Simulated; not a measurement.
The calculation used DFT PBE, scalar-relativistic, plane waves, PAW. Settings: cutoff 420 eV, Γ-centred meshes spaced at most about 0.3 Å⁻¹, and about 0.25 Å⁻¹ or finer for metals (2π included), Gaussian smearing. Spin is collinear.

All energies are static (0 K, no zero-point motion).

Compare these two cells of PtRhC₆N₆, each relaxed at this level.

1. (parallel moments up to 0.5 μB) Space group Fm-3m (No. 225), cubic, a = 10.523 Å. Around Pt lie 6 C at 2.04 Å; Rh is surrounded by 6 N at 2.06 Å; C has 1 N at 1.16 Å and 1 Pt at 2.04 Å; N is surrounded by 1 C at 1.16 Å and 1 Rh at 2.06 Å.

2. (parallel moments up to 0.5 μB) Space group Fm-3m (No. 225), cubic, a = 10.491 Å. Around Rh lie 6 C at 2.01 Å; C has 1 N at 1.16 Å and 1 Rh at 2.01 Å; Pt is surrounded by 6 N at 2.07 Å; N has 1 C at 1.16 Å and 1 Pt at 2.07 Å.

Question: Which arrangement of the elements on these sites is preferred, and by what margin?

Answer: Cell 1 is lower, by 23 meV/atom. The two share one framework of sites and differ in which element sits where. Cell 1 has space group Fm-3m (No. 225), 20.8 Å³/atom and no gap on its mesh; cell 2 has space group Fm-3m (No. 225), 20.6 Å³/atom and no gap. The shortest distance is 1.16 Å (C–N) in cell 1 and 1.16 Å (C–N) in cell 2. Even the lower one lies +0.44 eV/atom against the reference forms of the elements (uncorrected), so neither is stable at this level. Both come from invented guesses.

For metals, differences of a few meV/atom aren't resolved. Spin–orbit coupling, which can matter for Pt, is left out. Another magnetic order may lie lower. Cells relaxed within their symmetry can be saddle points.
